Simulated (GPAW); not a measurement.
Runs of GPAW 26.7.0 on CrF2. The structure is monoclinic, space group C2/m (No. 12). Conventional cell: a = 5.364 Å, b = 3.288 Å, c = 3.782 Å, α = 90.00°, β = 90.04°, γ = 90.00°. Cr (site symmetry 2/m) is surrounded by 6 F at 2.00 to 2.22 Å. Around F (site symmetry m) lie 3 Cr at 2.00 to 2.22 Å. The cell comes from a database or a generator and needn't be the stable form of this composition.

```csv
level,potentials or basis,spin,U,gap on the mesh (eV),pressure (GPa),moment (μB),largest force (eV/Å)
PBE+U,"GPAW PAW data sets (gpaw-data 1.2.1), pw","collinear, ferromagnetic start",Cr d U = 2 eV,1.36,8.0,4.00,1.37
PBE+U,"GPAW PAW data sets (gpaw-data 1.2.1), pw",off,Cr d U = 2 eV,1.28,-1.0,-,2.03
PBEsol+U,"PAW data sets generated in the run's folder for this functional, pw","collinear, ferromagnetic start",Cr d U = 2 eV,(b),2.6,4.00,(c)
PBE+U,"GPAW PAW data sets (gpaw-data 1.2.1), pw","collinear, ferromagnetic start",Cr d U = 6 eV,(a),11.5,4.00,1.29
```

Alike in all rows: task single point; cell as given; k mesh 7 × 7 × 5; cutoff (eV) 800; smearing gaussian 0.05 eV.

Q: Fill in the values left out.

A: (a) 3.60; (b) 1.15; (c) 1.44.

Caveats: an odd mesh through Γ misses points on the zone boundary, where band edges often lie; forces of over 1 eV/Å show positions far from the minimum, so gaps and moduli don't describe the material at rest; a cell with one magnetic atom can't hold antiferromagnetic order, which such compounds often take (some runs).

Wall times with 3 atoms in the input: PBEsol+U single point, 2 min; PBE+U single point (3 runs), 2 to 2.2 min each. They ran on one thread of Arm Neoverse V1. This isn't a like-for-like benchmark. The hosts were shared, so the times are rough.
